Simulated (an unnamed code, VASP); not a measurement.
**Two plane-wave programs on MoS2**

Contents of POSCAR:

```
MoS2
1.0
    3.2341236235      0.0000000000      0.0000000000
   -1.6170618117      2.8008332169      0.0000000000
    0.0000000000      0.0000000000     25.9200000000
S Mo
2 1
Direct
    0.6666666667      0.3333333333      0.2858201156
    0.6666666667      0.3333333333      0.4044058199
    0.3333333333      0.6666666667      0.3451057110
```

File INCAR.step1:

```
SYSTEM = MoS2
ALGO = Normal ; DIPOL = 0.5 0.5 0.345
EDIFF = 1E-4 ; ENCUT = 520
GGA = PE ; IDIPOL = 3
ISMEAR = 0 ; LASPH = .TRUE.
LCHARG = .FALSE. ; LDIPOL = .TRUE.
LREAL = .FALSE. ; LWAVE = .TRUE.
NBANDS = 20 ; NELM = 100
PREC = Accurate ; SIGMA = 0.04
```

Contents of INCAR.step2:

```
SYSTEM = MoS2
ALGO = Normal ; BPARAM = 11.95
CPARAM = 0.0093 ; DIPOL = 0.5 0.5 0.345
EDIFF = 1E-6 ; ENCUT = 520
IDIPOL = 3 ; ISIF = 2
ISMEAR = 0 ; ISTART = 1
IVDW_NL = 2 ; LASPH = .TRUE.
LCHARG = .FALSE. ; LDIPOL = .TRUE.
LMIXTAU = .TRUE. ; LREAL = .FALSE.
LUSE_VDW = .TRUE. ; LWAVE = .FALSE.
METAGGA = R2SCAN ; NBANDS = 20
NELM = 100 ; PREC = Accurate
SIGMA = 0.04
```

File KPOINTS:

```
k-points
0
G
  12 12 1
  0 0 0
```

Input for the unnamed code:

```yaml
crystal:
  lattice:
    - [3.2341236235, 0.0, 0.0]
    - [-1.6170618117, 2.8008332169, 0.0]
    - [0.0, 0.0, 25.92]
  atoms:
    - { symbol: S, position: [0.6666666667, 0.3333333333, 0.2858201156] }
    - { symbol: Mo, position: [0.3333333333, 0.6666666667, 0.345105711] }
    - { symbol: S, position: [0.6666666667, 0.3333333333, 0.4044058199] }
basis:
  ecutwfc: 500
kpoints:
  mp_grid: { grid: [12, 12, 1] }
hamiltonian:
  xc: r2scan
  dispersion: rvv10
  pseudopotentials: { kind: paw, paw: { folder: soft_1 } }
scf:
  occupations: { method: gaussian, width: 0.04 }
  n_extra_bands: 7
  max_iter: 160
output:
  forces: true
  eigenvalues: true
  write_density: true
  write_potential: true
  elf: true
  volumetric_format: npy
efield:
  axis: 3
  dipole_correction: true
```

Alike in both runs: task single point; functional r2SCAN; dispersion rVV10; k mesh 12 × 12 × 1; occupations gaussian, width 0.04 eV; no spin polarisation.

```csv
,VASP,unnamed code
version,VASP 6.6.1,unnamed code
potentials or method,"VASP PAW PBE potentials, release 64 (S, Mo_sv)","scalar-relativistic, plane waves, PAW"
plane-wave cutoff (eV),520,500
valence electrons in the cell,26,26
```

VASP gave:

- gap on the k mesh at the Fermi level (eV): 1.32
- least direct gap on the mesh (eV): 1.60
- rms of the force components (eV/Å): 0.003

Q: Which values does the unnamed code return?

A: gap on the k mesh at the Fermi level (eV): 1.31; least direct gap on the mesh (eV): 1.59; rms of the force components (eV/Å): 0.005.

With one functional, cell and mesh, what is left measures potentials, basis and numerics. The unnamed code warned: «xc_potential_rough_in_thin_density».

Caveats: the PAW data sets were made with another functional, which shifts forces and pressure a little (VASP). r2SCAN opens gaps a little over a GGA but as a rule still falls short of measured ones.

Time and hardware:

|  | unnamed code | VASP |
| --- | --- | --- |
| wall time | 42 s | not given |
| run on | 2 threads | 1 core |
| processor | Intel Xeon Platinum 8259CL (Skylake/Cascade Lake) | AMD EPYC 9R45 (Zen 5) |
| launch command | `dft run input.yaml --threads 2 --pin off --max-ram 5120MiB --backend cpu --events-out ev --progress --plain --runs-dir out` | `mpirun -np 1 vasp_std > vasp.out` |

Each run was timed once on a shared host, so it is rough. A run may also have computed things that aren't shown. The unnamed code was a development build. These times show the scale of the cost.
